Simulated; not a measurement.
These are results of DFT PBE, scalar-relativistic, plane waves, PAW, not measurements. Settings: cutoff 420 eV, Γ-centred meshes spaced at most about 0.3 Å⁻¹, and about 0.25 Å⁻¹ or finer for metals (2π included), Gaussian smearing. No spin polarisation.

All energies are static (0 K, no zero-point motion).

Compare these two cells of Sb2O, each relaxed at this level.

A.

```xyz
3
Lattice="4.4582 0.0000 0.0000 0.0000 4.4582 0.0000 0.0000 0.0000 3.0513" Properties=species:S:1:pos:R:3 pbc="T T T"
Sb    2.2291    0.0000    0.0000
Sb    0.0000    2.2291    0.0000
O     0.0000    0.0000    1.5256
```

B.

```xyz
6
Lattice="6.5620 0.0000 0.0000 0.0000 6.5620 0.0000 0.0000 0.0000 3.1201" Properties=species:S:1:pos:R:3 pbc="T T T"
Sb    1.4428    1.4428    0.0000
Sb    5.1191    5.1191    0.0000
Sb    4.7238    1.8381    1.5601
Sb    1.8381    4.7238    1.5601
O     0.0000    0.0000    0.0000
O     3.2810    3.2810    1.5601
```

Question: Which form is favoured at zero pressure, and by what margin per atom?

Answer: B is lower, by 261 meV/atom. A has space group P4/mmm (No. 123), 20.2 Å³/atom and no gap on its mesh; B has space group P4_2/mnm (No. 136), 22.4 Å³/atom and no gap. Counting O atoms around Sb (those within 1.25 times the shortest such distance or 1.15 times the sum of covalent radii, 1.27 where that leaves under three; the shortest distance is added where it exceeds 1.18 times the sum of covalent radii), A has Sb 4 from 2.7 Å and B has Sb 1. A holds Sb–Sb bonds in all directions (shortest 3.05 Å); in B the shortest Sb–Sb distance is 3.12 Å, near bonding range too. Both come from invented guesses.

No dispersion correction is applied, so the spacing and binding between layers, chains or molecules are poorly described (P4_2/mnm), and this can change margins and order among such cells. Spin–orbit coupling, which can matter for Sb, is left out. Cells relaxed within their symmetry can be saddle points.
